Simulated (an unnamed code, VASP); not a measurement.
One calculation of ZnSe, two programs

```xyz
2
Lattice="0.0478 2.8999 2.8999 2.8999 0.0478 2.8999 2.8999 2.8999 0.0478" Properties=species:S:1:pos:R:3 pbc="T T T"
Zn    0.0072    0.0072    0.0072
Se    1.4547    1.4547    1.4547
```

Change from the starting cell: strained cell.

Alike in both runs: functional PBE; k mesh 9 × 9 × 9; occupations gaussian, width 0.02 eV; no spin polarisation.

The unnamed code relaxed the structure, and its values are those at the end. VASP's run is a single point on that final structure, the one shown.

|  | VASP | unnamed code |
| --- | --- | --- |
| version | VASP 6.6.1 | unnamed code |
| potentials or method | VASP PAW PBE potentials, release 64 (Zn, Se) | scalar-relativistic, plane waves, PAW |
| plane-wave cutoff (eV) | 520 | 420 |
| valence electrons in the cell | 18 | 28 |

|  | VASP | unnamed code | unnamed code less VASP |
| --- | --- | --- | --- |
| gap on the k mesh at the Fermi level (eV) | 1.06 | 1.06 | 0.000 |
| least direct gap on the mesh (eV) | 1.06 | 1.06 | 0.000 |
| pressure (GPa) | -0.3 | -0.5 | -0.24 |

The functional is the same, so the differences come from potentials, cutoffs and numerics. The two sets of potentials don't hold the same shells in valence. The unnamed code warned: «stress_scf_threshold_loose».

How long it took:

|  | unnamed code | VASP |
| --- | --- | --- |
| wall time | 4.8 s | not given |
| run on | 4 threads | 1 core |
| processor | Intel Xeon Platinum 8488C (Sapphire Rapids) | Intel Xeon 6975P-C (Granite Rapids) |
| launch command | `dft run input.yaml --threads 4 --pin off --max-ram 8192MiB --backend cpu --events-out ev --progress --plain --runs-dir out` | `mpirun -np 1 vasp_std > vasp.out` |

Each run was timed once on a shared host, so it is rough. The unnamed code's time covers its whole relaxation, of 4 steps. The unnamed code was a development build. These times show the scale of the cost.
